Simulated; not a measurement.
# Relaxation: CoRhO$_{4}$

Run with:

```bash
dft run input.yaml --threads 2 --pin off --max-ram 4096MiB --backend cpu --events-out ev --progress --plain --runs-dir out
```

input.yaml:

```yaml
crystal:
  lattice:
    - [4.391399, 0.009364, 0.008075]
    - [0.011195, 5.262686, 0.001833]
    - [-0.107988, 0.001388, 4.68655]
  atoms:
    - { symbol: O, position: [0.232375, 0.121938, 0.615497] }
    - { symbol: O, position: [0.75525, 0.125358, 0.92658] }
    - { symbol: O, position: [0.759243, 0.870985, 0.390476] }
    - { symbol: O, position: [0.269596, 0.889893, 0.094458] }
    - { symbol: O, position: [0.294993, 0.401048, 0.063957] }
    - { symbol: O, position: [0.722424, 0.413138, 0.438295] }
    - { symbol: O, position: [0.72807, 0.600739, 0.93245] }
    - { symbol: O, position: [0.300374, 0.60397, 0.558576] }
    - { symbol: Rh, position: [0.49987, 0.677292, 0.265103] }
    - { symbol: Rh, position: [0.491586, 0.323922, 0.740799] }
    - { symbol: Co, position: [0.98465, 0.190469, 0.244332] }
    - { symbol: Co, position: [0.982181, 0.802413, 0.748353] }
kpoints:
  mp_grid: { grid: [4, 4, 4], shift: [0.5, 0.0, 0.0] }
magnetization:
  spin_polarized: true
scf:
  occupations: { method: fermi_dirac }
  lower_state_search: "off"
hamiltonian:
  pseudopotentials: { kind: paw }
  xc: pbe
  hubbard: { projectors: atomic, sites: [{ species: Co, l: d, u_eff: 6.18 }] }
basis:
  ecutwfc: 420
  fft_grid_basis: typed
relax:
  max_steps: 80
  cell: { p_target: 0.0 }
  f_tol: 0.03
output:
  forces: true
  stress: true
  eigenvalues: true
  populations: true
  elf: true
  write_potential: true
  volumetric_format: npy
  dos:
    e_range: [-12, 8]
    de: 0.05
    projected: { site_lists: { Co: [Co], O: [O], Rh: [Rh] } }
  bader: false
checkpoint:
  read: saved_state
```

Origin of the cell: a cell with some sites substituted, so it need not be a known compound.

The smearing width isn't typed, so it takes its default of 0.1 eV.

The saved state is a converged single point of the same cell, with its larger moments on Rh9 down, Rh10 down, Co11 up, Co12 up.

Steps («new basis» is an SCF on plane waves selected anew at the same cell):

```tsv
step	ΔF (meV/atom)	max force component (eV/Å)	P (GPa)	volume (Å³)	SCF iterations	step was
1	0.0	6.781	65.52	108.31	21	accepted
2	-383.3	2.722	16.31	121.51	39	accepted
3	-455.6	0.620	-1.04	128.24	107	accepted
4	-468.7	0.148	-0.06	126.02	34	accepted
5	-469.4	0.035	-0.26	125.71	17	accepted
6	-469.5	0.045	-0.05	125.41	14	rejected
7	-469.5	0.016	-0.10	125.50	40	accepted
8	-469.6	0.005	0.01	125.40	10	accepted
9	-494.2	0.007	3.60	125.40	30	new basis
10	-496.4	0.052	0.29	128.20	19	accepted
11	-496.2	0.023	-0.04	128.91	13	accepted
12	-496.2	0.003	-0.01	128.81	16	accepted
13	-498.2	0.004	0.04	128.81	31	new basis
14	-498.2	0.003	-0.02	128.85	11	accepted
15	-498.2	0.003	-0.02	128.85	21	new basis
16	-498.3	0.001	0.00	128.83	14	accepted
17	-498.2	0.001	0.00	128.83	12	new basis
```

Before:

Space group P1 (No. 1); the run's cell has a = 4.391 Å, b = 5.263 Å, c = 4.688 Å, α = 89.97°, β = 91.21°, γ = 89.76°. Shortest distances: O–Rh 1.63 Å, Co–O 1.78 Å, O–O 2.19 Å, Rh–Rh 2.90 Å, Co–Co 3.10 Å, Co–Rh 3.14 Å.

The relaxed structure.

Space group P2/c (No. 13); the run's cell has a = 4.420 Å, b = 5.704 Å, c = 5.113 Å, α = 90.00°, β = 91.97°, γ = 90.00°. Shortest distances: O–Rh 1.88 Å, Co–O 2.02 Å, O–O 2.50 Å, Rh–Rh 3.07 Å, Co–Co 3.08 Å, Co–Rh 3.51 Å.

```xyz
12
Lattice="4.4200 0.0004 -0.0260 -0.0005 5.7040 0.0000 -0.1458 0.0000 5.1107" Properties=species:S:1:pos:R:3 pbc="T T T"
O     0.9814    0.7229    3.0344
O     3.2345    0.7231    4.6217
O     3.3071    5.0016    2.0663
O     1.0539    5.0014    0.4790
O     1.1919    2.2474    0.3527
O     3.1695    2.2476    2.1927
O     3.0965    3.4770    4.7480
O     1.1189    3.4768    2.9080
Rh    2.1806    3.7161    1.2727
Rh    2.1078    2.0084    3.8280
Co    4.3908    0.8689    1.2597
Co    4.3176    4.8559    3.8150
```

| Item | Value |
| --- | --- |
| Free energy lowered by | 498.2 meV/atom |
| Volume change | 18.94 % |
| Final pressure | 0.00 GPa |
| Relaxation steps listed | 17 |
| Site moments at the end (small spheres, which read low) | Rh9 -0.4, Rh10 -0.4, Co11 +2.4, Co12 +2.4 μB |
| Total moment | 2.96 μB |

Caveats: no dispersion correction, so spacings can come out too large where layers or molecules are weakly bound; the given cell is far from equilibrium, with atoms too close or a volume far off; the k mesh is coarse if the cell is a metal; the magnetic state was chosen at the start cell and may not be the lowest after relaxing; the program can leave such a cell on a higher state.

It ran for 9.9 min on 2 threads of AMD EPYC 9R45 (Zen 5), with other jobs on the host, peak memory 2 GiB, from a saved density.
